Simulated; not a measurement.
**LaTiO3 in the perovskite structure**

Computed with an electronic-structure code (plane waves, PAW, 420 eV cutoff): PBE+U (U_eff = 3 eV on Ti 3d), scalar-relativistic, collinear spin, Γ-centred 6×6×6 mesh, 0.05 eV Gaussian smearing; PAW files: the program's generated set soft_2.

```
La Ti O
1.0
     3.99437    0.00000    0.00000
     0.00000    3.99437    0.00000
     0.00000    0.00000    3.99437
La Ti O
1 1 3
Direct
  0.00000 0.00000 0.00000
  0.50000 0.50000 0.50000
  0.00000 0.50000 0.50000
  0.50000 0.50000 0.00000
  0.50000 0.00000 0.50000
```

The start was a prototype's sites filled with these elements; the Crystallography Open Database holds the compound in this structure. The ideal cubic cell shuts out tilts of the octahedra, which such structures often take.

Magnetic state: ferromagnetic, site spin moments La 0.10; Ti 0.60 μB.

Which orbitals carry the states at the Fermi level, and how many states are there?

Within 0.1 eV of it: Ti 3d 46 %, La 5d 24 %, La 4f 20 % (shares among the projected shells). The Fermi level sits on a steep edge: the density of states is 1.1, 1.2 and 1.6 states/eV per cell at −0.1, 0 and +0.1 eV.

Density of states (tetrahedra, averaged over 0.3 eV; states/eV per cell of 5 atoms; energy in eV from the Fermi level; projections on Löwdin-orthogonalised atomic orbitals, summed over sites):

```csv
E,total,O 2p,La 4f down,La 4f up,La 5d down,La 5d up,Ti 3d up,Ti 3d down
-5.80,4.1,3.1,0.0,0.0,0.3,0.1,0.2,0.2
-5.50,2.3,1.8,0.0,0.0,0.1,0.1,0.1,0.1
-5.20,3.4,2.8,0.0,0.0,0.1,0.1,0.1,0.1
-4.90,2.5,2.2,0.0,0.0,0.0,0.1,0.0,0.0
-4.60,5.5,4.8,0.1,0.1,0.1,0.1,0.1,0.1
-4.30,5.9,5.2,0.0,0.0,0.1,0.1,0.1,0.1
-4.00,5.6,5.1,0.0,0.0,0.1,0.1,0.1,0.1
-3.70,2.6,2.4,0.0,0.0,0.0,0.0,0.0,0.0
-3.40,0.0,0.0,0.0,0.0,0.0,0.0,0.0,0.0
-3.10,0.0,0.0,0.0,0.0,0.0,0.0,0.0,0.0
-2.80,0.0,0.0,0.0,0.0,0.0,0.0,0.0,0.0
-2.50,0.0,0.0,0.0,0.0,0.0,0.0,0.0,0.0
-2.20,0.0,0.0,0.0,0.0,0.0,0.0,0.0,0.0
-1.90,0.1,0.0,0.0,0.0,0.0,0.0,0.0,0.0
-1.60,0.1,0.0,0.0,0.0,0.0,0.0,0.1,0.0
-1.30,0.3,0.0,0.0,0.0,0.0,0.0,0.2,0.0
-1.00,0.6,0.1,0.0,0.0,0.0,0.0,0.4,0.0
-0.70,0.6,0.1,0.0,0.1,0.0,0.0,0.5,0.0
-0.40,0.7,0.1,0.0,0.1,0.0,0.0,0.5,0.0
-0.10,1.1,0.1,0.0,0.1,0.0,0.2,0.6,0.0
0.20,2.9,0.1,0.4,0.9,0.3,0.4,0.5,0.2
0.50,17.1,0.2,7.4,7.5,0.5,0.4,0.6,0.4
0.80,26.6,0.4,13.1,12.1,0.2,0.1,0.3,0.2
1.10,3.0,0.2,0.8,1.0,0.1,0.2,0.5,0.1
1.40,4.0,0.3,0.4,0.6,0.4,0.4,1.4,0.4
1.70,4.9,0.5,0.3,0.2,0.7,0.7,1.4,0.9
2.00,4.4,0.5,0.2,0.1,1.3,0.5,0.2,1.5
2.30,4.5,0.5,0.1,0.1,1.0,1.1,0.4,1.0
2.60,4.7,0.5,0.0,0.0,0.8,1.4,0.9,0.6
2.90,6.7,0.6,0.0,0.0,1.4,1.8,0.8,1.4
3.20,5.3,0.5,0.0,0.0,1.3,1.3,0.4,1.3
3.50,6.3,0.8,0.0,0.0,1.4,1.9,0.7,1.1
3.80,6.6,0.9,0.0,0.0,1.8,1.9,0.4,1.3
4.10,5.7,0.7,0.0,0.0,2.1,1.4,0.4,0.8
4.40,2.2,0.3,0.0,0.0,0.5,0.2,0.5,0.5
4.70,1.5,0.3,0.0,0.0,0.1,0.0,0.4,0.5
5.00,1.4,0.3,0.0,0.0,0.0,0.0,0.4,0.4
```

Open d and f shells can converge to several self-consistent states; this is the one that the run reached. Spin–orbit coupling, which matters for such heavy elements, is left out. The order of the orbitals lowers the symmetry, along an axis that is one of several equivalent ones. Site moments are of spin, integrated over atomic spheres. No antiparallel order was tried. The relaxed cell is 6 % larger in volume than the cell of this structure in the Crystallography Open Database (12.05 Å³/atom, 1954).

Time and hardware: a run of the calculation behind this (5 atoms in its input, 2 SCF iterations) took 60 s of wall time on 4 threads of AMD EPYC (Zen 3), with a peak memory of 1 GiB. Command: `dft run input.yaml --threads 4 --pin off --max-ram 8192MiB --backend cpu --events-out ev --progress --plain --runs-dir out`. The host was shared, so the time is rough. The program was a development build.
